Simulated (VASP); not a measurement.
Something may be wrong with this VASP 6.6.1 calculation of TiSe.

The input run.py:

```python
from ase.calculators.vasp import Vasp
from ase.dft.bandgap import bandgap
from ase.io import read

atoms = read('POSCAR')
calc = Vasp(
    directory='calc',
    xc='pbe',
    pp='PBE',
    setups='recommended',
    prec='Accurate',
    encut=520,
    ediff=1e-06,
    ismear=-1,
    sigma=0.02,
    lreal=False,
    lasph=True,
    nelm=96,
    algo='Normal',
    isif=2,
    lwave=False,
    lcharg=True,
    lmaxmix=4,
    ivdw=202,
    ispin=2,
    magmom=[1.0],
    kpts=[8, 8, 8],
    gamma=True,
    nbands=16,
)
atoms.calc = calc

print('energy (eV):', atoms.get_potential_energy())
print('free energy (eV):', atoms.get_potential_energy(force_consistent=True))
efermi = calc.get_fermi_level()
print('Fermi level (eV):', efermi)
path = atoms.cell.bandpath(npoints=60, eps=1e-4)
print('path:', path.path)
calc.set(kpts=path.kpts, reciprocal=True, icharg=11, isym=0, lcharg=False)
calc.calculate(atoms)
print('gap on the path (eV):', bandgap(calc, efermi=efermi)[0])
print('direct gap on the path (eV):', bandgap(calc, efermi=efermi, direct=True)[0])
```

The input POSCAR:

```
TiSe
1.0
    3.2035900000      0.0000000000      0.0000000000
    0.0000000000      3.2035900000      0.0000000000
    0.0000000000      0.0000000000      3.2035900000
Ti Se
1 1
Direct
    0.0000000000      0.0000000000      0.0000000000
    0.5000000000      0.5000000000      0.5000000000
```

Potentials or basis: VASP PAW PBE potentials, release 64 (Ti_sv, Se).

The run is started by

```sh
$ python run.py
```

Output:

```text
Traceback (most recent call last):
  ...
ValueError: Expected length of magmom tag to be 2, i.e. 1 value per atom, but got 1
```

Task: What happened, and what is wrong with the input?

Result: The program refused the input. The input holds a flaw that was put in on purpose: wrong count of starting moments (ISPIN = 2; MAGMOM = 1.0).

Time and hardware: the VASP run behind this (2 atoms in its input) lasted 1.5 s of wall time on one MPI rank of AMD EPYC 9R45 (Zen 5). The host was shared with other jobs.
